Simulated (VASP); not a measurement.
# W: self-consistent run

W, I4/mmm (no. 139), 1 atom in the cell. PBEsol; PAW potentials W_sv (PBE set).

What the run is for: stress.

## Input

INCAR:
```
SYSTEM = W
GGA = PS
ISMEAR = 1
SIGMA = 0.05
LWAVE = .FALSE.
LCHARG = .FALSE.
ISIF = 2
PREC = Accurate
LASPH = .TRUE.
LREAL = .FALSE.
ALGO = Normal
EDIFF = 1E-8
NELM = 120
GGA_COMPAT = .FALSE.
ENCUT = 590
NBANDS = 25
```

KPOINTS:
```
Automatic mesh
0
Gamma
  22 22 22
  0 0 0
```

POSCAR:
```
W
1.0
    0.0000000000      2.0300000000      2.0604500000
    2.0300000000      0.0000000000      2.0604500000
    2.0300000000      2.0300000000      0.0000000000
W
1
Direct
    0.0000000000      0.0000000000      0.0000000000
```

Commands:
```
cat potpaw_PBE.64/W_sv/POTCAR > POTCAR
mpirun -np 1 vasp_std > vasp.out
```

## Result

- Pressure (GPa): -15.95
- Gap on the mesh (eV): 0.000
- Fermi level (eV): 9.857

VASP 6.6.1 took 315 s on 1 core (Intel Xeon Platinum 8259CL @ 2.50GHz (Skylake/Cascade Lake)), a shared host.
